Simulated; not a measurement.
## Structures of SrRu3: which is lowest?

Plane-wave DFT with scalar-relativistic PAW potentials, cutoff 420 eV, Γ-centred meshes chosen by cell and gap, Gaussian smearing with energies taken to zero width. Every cell was relaxed (cell and atoms) in a run of its own, within the symmetry of its start. Functional: PBE.

Relaxed structures (starts from databases or built by putting these elements on another compound's sites):
A. I4/mmm, 4 atoms in the computed cell, a = 4.449 Å, c = 6.938 Å; sites (symmetry × multiplicity) Sr 4/mmm × 2, Ru -4m2 × 4 + 4/mmm × 2; start: built
B. Pm-3n, 8 atoms in the computed cell, a = 5.227 Å; sites (symmetry × multiplicity) Sr m-3. × 2, Ru -4m.2 × 6; start: built

**Question.** Rank them by energy. Could pressure change the order?

**Answer.**
```csv
structure,group,E − E(lowest) (meV/atom),V (Å³/atom),gap on mesh (eV)
A,I4/mmm,0.0,17.16,0.00
B,Pm-3n,217,17.86,0.00
```

A is lowest, 217 meV/atom under B. The lowest is also the densest of these, so pressure wouldn't bring one of the others in at first order. Other structures may lie lower than all of these, and vibrations aren't counted.

Cost: of two timed runs behind this (PBE cell relaxation; inputs of 4 to 8 atoms), the shorter needed 1.9 min of wall time and the longer 13 min, on one thread of Intel Xeon Platinum 8259CL (Skylake/Cascade Lake). The hosts were shared, and the program was a development build.
